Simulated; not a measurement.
Equation of state of zirconium, omega (AlB2-type)

These are results of DFT, PBEsol, plane waves (420 eV) with PAW, scalar-relativistic, not measurements. (PAW data from PBE, frozen cores regenerated.)

The cell is scaled uniformly from the relaxed one, with fractional coordinates and shape fixed. Energies are extrapolated to zero smearing, pressures are those at the given smearing. Magnetic state: spin not included.

```csv
V (Å³/atom),E − E₀ (meV/atom),P (GPa)
19.546,121.6,16.21
20.434,50.4,9.81
21.323,11.6,4.48
22.211,0.0,0.03
23.100,11.0,-3.69
23.988,40.9,-6.79
24.877,86.6,-9.39
```

Fit a third-order Birch-Murnaghan equation.

V₀ = 22.20 Å³/atom, B₀ = 102 GPa, B₀′ = 3.5.

Cost: 7 timed runs behind this (PBEsol equation of state; inputs of 3 atoms) took 2.3 to 4.5 s of wall time each (median 3.5 s), on 2 threads of Arm Neoverse V1. The hosts were shared with other jobs. The program was a development build.
